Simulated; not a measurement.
# Structures of ScHg$_{2}$S$_{2}$: which is lowest?

Plane-wave DFT with scalar-relativistic PAW potentials, cutoff 420 eV, Γ-centred meshes chosen by cell and gap, Gaussian smearing with energies taken to zero width. Every cell was relaxed (cell and atoms) in a run of its own, within the symmetry of its start. Functional: PBE.

Relaxed structures (starts from databases or built by putting these elements on another compound's sites):
A. I4/mmm, 5 atoms in the computed cell, a = 3.718 Å, c = 17.292 Å; sites (symmetry × multiplicity) Sc 4/mmm × 2, Hg -4m2 × 4, S 4mm × 4; start: built
B. Cmmm, 5 atoms in the computed cell, a = 7.217 Å, b = 9.485 Å, c = 3.598 Å; sites (symmetry × multiplicity) Sc mmm × 2, Hg m2m × 4, S 2mm × 4; start: built

Problem. Rank them by energy. Could pressure change the order?

Solution.
```tsv
structure	group	E − E(lowest) (meV/atom)	V (Å³/atom)	gap on mesh (eV)
B	Cmmm	0.0	24.63	0.00
A	I4/mmm	230	23.90	0.00
```

B is lowest, 230 meV/atom under A. The two lowest differ in volume by under 3 %, too little for a first-order estimate of what pressure does to that pair (other pairs aren't weighed here); with rigid cells even 3 % in favour of the higher one would need about 50 GPa. Other structures may lie lower than all of these, and vibrations aren't counted.

Spin-orbit coupling is left out, which matters for the bands of heavy elements. Spin polarisation was left out, and a magnetic state may lie lower.

Cost: of two timed runs behind this (PBE cell relaxation; inputs of 5 atoms), the shorter took 1.8 min of wall time and the longer 4 min, on one thread of Arm Neoverse V1. Launch command: `dft run input.yaml --threads 1 --pin off --max-ram 2560MiB --backend cpu --events-out ev --progress --plain --runs-dir out`. The hosts were shared, so the times are rough. The program was a development build.
